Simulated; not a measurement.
**ZrAl3 (AuCu3-type structure)**

The computed numbers are results of PBE, scalar-relativistic (no spin polarisation) in a plane-wave PAW code at 420 eV, 8×8×8 k-mesh, Gaussian smearing of 0.05 eV. The datasets are the program's generated set soft_2.

```
Zr Al
1.0
     4.10433    0.00000    0.00000
     0.00000    4.10433    0.00000
     0.00000    0.00000    4.10433
Zr Al
1 3
Direct
  0.00000 0.00000 0.00000
  0.00000 0.50000 0.50000
  0.50000 0.50000 0.00000
  0.50000 0.00000 0.50000
```

This is a trial structure; measured cells of the compound in the Crystallography Open Database are in space group I4/mmm.

The geometry was relaxed with PBE and stays fixed; the gap of the first row includes a band path, the others are on their meshes. A negative pressure means that the level wants a smaller cell.

```json
{"level": "PBE", "k-mesh": "8×8×8", "gap (eV)": "metal", "P (GPa)": "0.0", "rough cost (core-min)": "–"}
```

**Question.** Give the gap and the pressure for PBEsol (8×8×8).

**Answer.** Gap zero (metallic), pressure -2.5 GPa; cost roughly 3 core-seconds.

**Question.** Give the gap and the pressure for HSE06 (6×6×6).

**Answer.** Gap zero (metallic), pressure -1.2 GPa; cost roughly 70 core-seconds.

**Question.** Give the gap and the pressure for LDA (8×8×8).

**Answer.** Gap zero (metallic), pressure -5.0 GPa; cost roughly 3 core-seconds.

**Question.** And under r²SCAN (8×8×8, 500 eV): gap, pressure?

**Answer.** Gap zero (metallic), pressure -1.5 GPa; cost roughly 8 core-seconds.

**Question.** Give the gap and the pressure for PBE with spin–orbit coupling (8×8×8).

**Answer.** Gap zero (metallic), pressure 0.0 GPa; cost about 24 core-seconds.

**Why the levels differ.**

To first order a pressure P at this geometry moves the equilibrium volume by ΔV/V ≈ P/B0, with B0 = 102 GPa from PBE's equation of state: r²SCAN −1.52/102.2 = −1.5 %, about 17.0 Å³/atom; PBEsol −2.53/102.2 = −2.5 %, about 16.9 Å³/atom; LDA −5.01/102.2 = −4.9 %, about 16.4 Å³/atom; HSE06 −1.21/102.2 = −1.2 %, about 17.1 Å³/atom (from 17.28). These are estimates, not relaxations.

The pressures rise from LDA over PBEsol to PBE. The gradient terms favour an uneven density and so weaken the binding; PBEsol's are smaller than PBE's, and LDA has none.

The hybrid's mesh is coarser. The hybrid's pressure is less tightly converged. Pressures are a third of the stress tensor's trace; costs are rough, on shared cores (Arm Neoverse V1).
